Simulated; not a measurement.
Relaxed sheet of GaSb (a trial structure of the honeycomb type), cell area A = 16.381 Å²:

```
Ga Sb
1.0
     4.34915    0.00000    0.00000
    -2.17458    3.76647    0.00000
     0.00000    0.00000   28.00000
Ga Sb
1 1
Direct
  0.33333 0.66667 0.51258
  0.66667 0.33333 0.48742
```

All numbers below come from DFT PBE+D3(BJ), scalar-relativistic, plane waves, PAW. Settings: cutoff 420 eV, Γ-centred mesh 12×12×1 on the computed 2-atom cell, Gaussian smearing of 0.01 eV; no spin polarisation. No periodic images along c.

Under biaxial strain, atoms relaxed, stress positive in compression; ΔE is the free energy at this smearing, of which the stress is the derivative:

```
strain (%)  σxx (N/m)  σyy (N/m)  ΔE (meV/cell) thickness (Å)
        -2      1.112      1.112          21.85          0.753
        +2     -0.928     -0.928          19.88          0.664
```

(1) Which in-plane elastic constants follow from the stresses?

(2) Do the energies agree?

(3) The unstrained thickness between the outer atoms is 0.704 Å. How does it respond?

Answers

(1) With εxx = εyy = ε the tension along x is (C11 + C12)ε. The central difference gives C11 + C12 = (1.112 − (-0.928))/0.04 = 51.0 N/m and C22 + C12 = 51.0 N/m. The layer modulus for a change of area, (C11 + C22 + 2C12)/4, is 25.5 N/m.

(2) The second difference [ΔE(−ε) + ΔE(+ε)]/(A·ε²) = (21.85 + 19.88) meV/(16.381 Å² × 0.0004) × 16.02 N/m per eV/Å² = 102.0 N/m should equal C11 + C22 + 2C12 = 102.0 N/m; they differ by 0.0 %, so the two routes agree. The stress in compression and in tension differ in size because of the third-order constants.

(3) d ln t/dε = (0.664 − 0.753)/(0.704 × 0.04) = -3.16: the sheet thins as it is stretched, as its bonds turn towards the plane.

The sheet resists a uniform change of area only weakly, with a layer modulus of 25.5 N/m, far below that of graphene. Long Ga–Sb bonds with diffuse valence orbitals give weaker σ overlap and little π bonding to stiffen a planar network. The buckling fits this picture: Sb favours a pyramidal arrangement with a lone pair of marked s character, while three-coordinate Ga, with its nearly empty p orbital, favours a planar one, so the relaxed height is probably a compromise.

Buckling also offers a second way to take up strain. Yet the thickness changes much less than rotation of rigid bonds would require, so the Ga–Sb bonds themselves must lengthen in tension and shorten in compression. The larger stress in compression is what the steeper repulsive side of the bond potential would give. Equal biaxial strain leaves C11 and C12 unseparated, so the Young's modulus, the in-plane Poisson ratio and the resistance to shear remain undetermined.

Wall-clock times with 2 atoms in the input, where recorded: PBE+D3(BJ) relaxation (5 runs), 35 to 41 s each on one thread of Intel Xeon 6975P-C (Granite Rapids); PBE+D3(BJ) cell relaxation, 1.8 min on one thread of AMD EPYC 7R43 (Zen 3). Launch command: `dft run input.yaml --threads 1 --pin off --max-ram 2560MiB --backend cpu --events-out ev --progress --plain --runs-dir out`. Each time covers all that its run computed. The hosts were shared with other jobs. The program was a development build.
